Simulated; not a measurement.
ZnO (zincblende): gap against strain (xy shear, engineering strain (angle))

ZnO (zincblende), relaxed with r2SCAN, then strained (xy shear, engineering strain (angle); angles, axes as in the cell below) with the atoms relaxed again within the symmetry that is left. It is cubic, F-43m (No. 216); conventional cell a = 4.553 Å, 11.80 Å³ an atom. Zn has 4 O at 1.97 Å; O has 4 Zn at 1.97 Å. Spin-unpolarised throughout. Whether this structure exists isn't addressed.

```yaml
crystal:
  lattice:
    - [0.00000, 2.27639, 2.27639]
    - [2.27639, 0.00000, 2.27639]
    - [2.27639, 2.27639, 0.00000]
  atoms:
    - { symbol: Zn, position: [0.00000, 0.00000, 0.00000] }
    - { symbol: O, position: [0.25000, 0.25000, 0.25000] }
```

Gaps are the least over each mesh (PBE 10×10×10, r2SCAN 10×10×10, HSE06 6×6×6 when unstrained) and the special points, which keep their unstrained names; stress is the change from the unstrained cell, compression positive.

```
strain (%)  gap, PBE (eV)  gap, r2SCAN (eV)  gap, HSE06 (eV)  edges, HSE06  xy stress, r2SCAN (GPa)  energy rise, r2SCAN (meV/atom)
      -2.0          0.678             1.110            2.384             Γ                    +1.34                             1.0
       0.0          0.698             1.129            2.406             Γ                     0.00                             0.0
     +1.65          0.681             1.113            2.388             Γ                    -1.10                             0.7
     +2.02          0.677             1.110            2.384             Γ                    -1.35                             1.0
     +3.29          0.662             1.095            2.367             Γ                    -2.21                             2.7
```

Q: Estimate the row for a strain of -4.0 %.

A:
```
strain (%)  gap, PBE (eV)  gap, r2SCAN (eV)  gap, HSE06 (eV)  edges, HSE06  xy stress, r2SCAN (GPa)  energy rise, r2SCAN (meV/atom)
      -4.0          0.652             1.086            2.355             Γ                    +2.70                             4.0
```

The meshes of the hybrids are coarse, so their gaps aren't converged to the digits shown.

Wall-clock times with 2 atoms in the input: PBE single point (6 runs), 1.2 to 4.1 s each; r2SCAN single point (6 runs), 2.6 to 7.2 s each; HSE06 single point (6 runs), 16 to 37 s each. They ran on 2 to 4 threads of Arm Neoverse V1 (where recorded). Launch command of the longest: `dft run input.yaml --threads 2 --pin off --max-ram 2211MiB --backend cpu --events-out ev --progress --plain --runs-dir out`. Each time covers all that its run computed. Some hosts were shared with other jobs. The program was a development build.
